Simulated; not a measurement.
Theory: DFT PBE, scalar-relativistic, plane waves, PAW. All cells share a 420 eV cutoff and Γ-centred k meshes spaced about 0.3 Å⁻¹ or finer (0.25 for metals, 2π included). No spin polarisation.

All energies are static (0 K, no zero-point motion).

Compare these two cells of SnBi₄Te, each relaxed at this level.

A.

```
Sn Bi Te
1.0
     4.53899    0.00000    0.00000
    -2.26949    3.93088    0.00000
     0.00000    0.00000   12.11184
Sn Bi Te
1 4 1
Direct
  0.33333 0.66667 0.43020
  0.00000 0.00000 0.76516
  0.33333 0.66667 0.90101
  0.66667 0.33333 0.10553
  0.00000 0.00000 0.24135
  0.66667 0.33333 0.55674
```

B.

```
Sn Bi Te
1.0
     4.59069    0.00000    0.00000
    -2.29534    3.97565    0.00000
     0.00000    0.00000   11.24339
Sn Bi Te
1 4 1
Cartesian
  0.0000 0.0000 0.0000
  2.2953 1.3252 3.6744
  0.0000 2.6504 7.5690
  2.2953 1.3252 9.3841
  0.0000 2.6504 1.8593
  0.0000 0.0000 5.6217
```

Question: Which arrangement of the elements on these sites is preferred, and by what margin?

Answer: A is lower, by 59 meV/atom. The two share one framework of sites and differ in which element sits where. A has space group P3m1 (No. 156), 36.0 Å³/atom and no gap on its mesh; B has space group P-3m1 (No. 164), 34.2 Å³/atom and no gap. Counting Bi or Sn atoms around Te (for each partner element, those within 1.25 times its shortest distance or 1.15 times the sum of covalent radii, where it is the nearest in units of that sum or under 1.3; a plus sign parts groups by distance over the sum of covalent radii), A has Te 3+3 and B has Te 6. The lower one is the more open, so pressure narrows the difference. In A, Sn has 3 Te at 3.04 Å and 3 Bi at 3.48 Å; Bi on its first site is surrounded by 3 Bi at 3.09 Å and 3 Te at 3.64 Å; around Te lie 3 Sn at 3.04 Å and 3 Bi at 3.64 Å; 3 more sites not described. In B, around Sn lie 6 Bi at 3.24 Å; around Bi on its first site lie 3 Bi at 3.21 Å and 3 Te at 3.29 Å; Te has 6 Bi at 3.29 Å; 1 more site not described. Both come from trial cells of a structure search.

Spin–orbit coupling, which can matter for Bi and Te, is left out. The zero gap of P3m1, P-3m1 may come from the functional, which often closes small gaps, or the cell may be a true semimetal. Cells relaxed within their symmetry can be saddle points.

Of two of the runs behind this (PBE cell relaxation; inputs of 6 atoms), the shorter took 3.6 min of wall time and the longer 9.7 min, on one thread of Intel Xeon Platinum 8259CL (Skylake/Cascade Lake). Launch command: `dft run input.yaml --threads 1 --pin off --max-ram 2560MiB --backend cpu --events-out ev --progress --plain --runs-dir out`. The hosts were shared with other jobs. The program was a development build.
